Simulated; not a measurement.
# Bands of YbBi

```yaml
crystal:
  lattice:
    - [0.00000, 3.19943, 3.19943]
    - [3.19943, 0.00000, 3.19943]
    - [3.19943, 3.19943, 0.00000]
  atoms:
    - { symbol: Yb, position: [0.00000, 0.00000, 0.00000] }
    - { symbol: Bi, position: [0.50000, 0.50000, 0.50000] }
```

Atoms are numbered in the order listed.

The structure comes from a relaxation in the same program, started in the rocksalt type, and has space group Fm-3m. Whether it is a known phase or the ground state wasn't checked.

Semilocal functionals without a Hubbard term describe localised f shells poorly; where the shell is localised, the real material differs.

No spin–orbit coupling, which matters for the heavy atoms here.

All numbers below come from DFT, PBE, all-electron LAPW, scalar-relativistic.

Sampling and basis: a Γ-centred 10×10×10 k mesh, Fermi–Dirac smearing of 0.08 eV, basis error target 1 meV/atom, no spin polarisation.

Points in fractions of the reciprocal vectors of this cell: Γ (0, 0, 0), X (0.5, 0, 0.5), U (0.625, 0.25, 0.625), K (0.375, 0.375, 0.75), L (0.5, 0.5, 0.5), W (0.5, 0.25, 0.75). The path joins them by straight lines in the order Γ–X–U–K–Γ–L–W–X; legs that retrace an earlier one aren't tabulated. Energies are in eV from the Fermi level.

Question: Metal or insulator at this level of theory?

Answer: No gap opens: metallic or semimetallic.

Question: Tabulate bands 31 to 37, counted from the lowest band of the run, along the path.

Answer: 
```json
{"k (1/Å)": "0.00", "point": "Γ", "band 31": "-0.39", "band 32": "-0.39", "band 33": "-0.39", "band 34": "1.55", "band 35": "1.55", "band 36": "1.55", "band 37": "2.43"}
{"k (1/Å)": "0.25", "point": "", "band 31": "-0.40", "band 32": "-0.40", "band 33": "-0.40", "band 34": "-0.04", "band 35": "0.97", "band 36": "0.97", "band 37": "2.33"}
{"k (1/Å)": "0.49", "point": "", "band 31": "-0.41", "band 32": "-0.41", "band 33": "-0.40", "band 34": "-0.38", "band 35": "0.42", "band 36": "0.42", "band 37": "1.68"}
{"k (1/Å)": "0.74", "point": "", "band 31": "-0.42", "band 32": "-0.42", "band 33": "-0.42", "band 34": "-0.38", "band 35": "0.20", "band 36": "0.20", "band 37": "1.20"}
{"k (1/Å)": "0.98", "point": "X", "band 31": "-0.42", "band 32": "-0.42", "band 33": "-0.42", "band 34": "-0.37", "band 35": "0.16", "band 36": "0.16", "band 37": "1.03"}
{"k (1/Å)": "1.07", "point": "", "band 31": "-0.42", "band 32": "-0.42", "band 33": "-0.42", "band 34": "-0.37", "band 35": "-0.06", "band 36": "0.13", "band 37": "1.22"}
{"k (1/Å)": "1.16", "point": "", "band 31": "-0.42", "band 32": "-0.42", "band 33": "-0.42", "band 34": "-0.37", "band 35": "-0.28", "band 36": "0.06", "band 37": "1.51"}
{"k (1/Å)": "1.24", "point": "", "band 31": "-0.42", "band 32": "-0.42", "band 33": "-0.42", "band 34": "-0.37", "band 35": "-0.37", "band 36": "-0.04", "band 37": "1.81"}
{"k (1/Å)": "1.33", "point": "U", "band 31": "-0.43", "band 32": "-0.42", "band 33": "-0.42", "band 34": "-0.40", "band 35": "-0.37", "band 36": "-0.14", "band 37": "2.16"}
{"k (1/Å)": "1.48", "point": "", "band 31": "-0.43", "band 32": "-0.42", "band 33": "-0.42", "band 34": "-0.40", "band 35": "-0.37", "band 36": "-0.26", "band 37": "2.66"}
{"k (1/Å)": "1.63", "point": "", "band 31": "-0.43", "band 32": "-0.42", "band 33": "-0.41", "band 34": "-0.41", "band 35": "-0.37", "band 36": "-0.32", "band 37": "3.23"}
{"k (1/Å)": "1.78", "point": "", "band 31": "-0.43", "band 32": "-0.42", "band 33": "-0.42", "band 34": "-0.40", "band 35": "-0.37", "band 36": "-0.26", "band 37": "2.66"}
{"k (1/Å)": "1.93", "point": "K", "band 31": "-0.43", "band 32": "-0.42", "band 33": "-0.42", "band 34": "-0.40", "band 35": "-0.37", "band 36": "-0.14", "band 37": "2.16"}
{"k (1/Å)": "2.19", "point": "", "band 31": "-0.43", "band 32": "-0.42", "band 33": "-0.42", "band 34": "-0.40", "band 35": "-0.37", "band 36": "-0.30", "band 37": "3.54"}
{"k (1/Å)": "2.45", "point": "", "band 31": "-0.41", "band 32": "-0.40", "band 33": "-0.40", "band 34": "-0.37", "band 35": "-0.19", "band 36": "-0.09", "band 37": "3.35"}
{"k (1/Å)": "2.71", "point": "", "band 31": "-0.40", "band 32": "-0.40", "band 33": "-0.39", "band 34": "-0.06", "band 35": "0.74", "band 36": "0.77", "band 37": "2.86"}
{"k (1/Å)": "2.97", "point": "Γ", "band 31": "-0.39", "band 32": "-0.39", "band 33": "-0.39", "band 34": "1.55", "band 35": "1.55", "band 36": "1.55", "band 37": "2.43"}
{"k (1/Å)": "3.18", "point": "", "band 31": "-0.40", "band 32": "-0.40", "band 33": "-0.39", "band 34": "0.15", "band 35": "0.96", "band 36": "0.96", "band 37": "2.60"}
{"k (1/Å)": "3.40", "point": "", "band 31": "-0.41", "band 32": "-0.41", "band 33": "-0.39", "band 34": "-0.35", "band 35": "0.19", "band 36": "0.19", "band 37": "2.70"}
{"k (1/Å)": "3.61", "point": "", "band 31": "-0.42", "band 32": "-0.42", "band 33": "-0.39", "band 34": "-0.38", "band 35": "-0.30", "band 36": "-0.30", "band 37": "3.09"}
{"k (1/Å)": "3.82", "point": "L", "band 31": "-0.43", "band 32": "-0.43", "band 33": "-0.42", "band 34": "-0.42", "band 35": "-0.39", "band 36": "-0.38", "band 37": "3.66"}
{"k (1/Å)": "4.00", "point": "", "band 31": "-0.43", "band 32": "-0.43", "band 33": "-0.41", "band 34": "-0.41", "band 35": "-0.37", "band 36": "-0.36", "band 37": "3.74"}
{"k (1/Å)": "4.17", "point": "", "band 31": "-0.43", "band 32": "-0.43", "band 33": "-0.41", "band 34": "-0.41", "band 35": "-0.37", "band 36": "-0.31", "band 37": "3.40"}
{"k (1/Å)": "4.34", "point": "", "band 31": "-0.43", "band 32": "-0.42", "band 33": "-0.41", "band 34": "-0.41", "band 35": "-0.37", "band 36": "-0.32", "band 37": "3.23"}
{"k (1/Å)": "4.52", "point": "W", "band 31": "-0.43", "band 32": "-0.42", "band 33": "-0.41", "band 34": "-0.41", "band 35": "-0.37", "band 36": "-0.34", "band 37": "3.58"}
{"k (1/Å)": "4.64", "point": "", "band 31": "-0.43", "band 32": "-0.42", "band 33": "-0.42", "band 34": "-0.39", "band 35": "-0.37", "band 36": "-0.33", "band 37": "2.94"}
{"k (1/Å)": "4.76", "point": "", "band 31": "-0.43", "band 32": "-0.42", "band 33": "-0.42", "band 34": "-0.37", "band 35": "-0.32", "band 36": "-0.26", "band 37": "2.14"}
{"k (1/Å)": "4.88", "point": "", "band 31": "-0.42", "band 32": "-0.42", "band 33": "-0.42", "band 34": "-0.37", "band 35": "-0.09", "band 36": "-0.05", "band 37": "1.42"}
{"k (1/Å)": "5.01", "point": "X", "band 31": "-0.42", "band 32": "-0.42", "band 33": "-0.42", "band 34": "-0.37", "band 35": "0.16", "band 36": "0.16", "band 37": "1.03"}
```

Cost: the run behind this (2 atoms in its input) needed 40 s (wall time) on one thread (processor not recorded). Launch command: `dft run input.yaml --threads 1 --pin off --max-ram 2048MiB --backend cpu --events-out ev --progress --plain --runs-dir out`. The program was a development build.
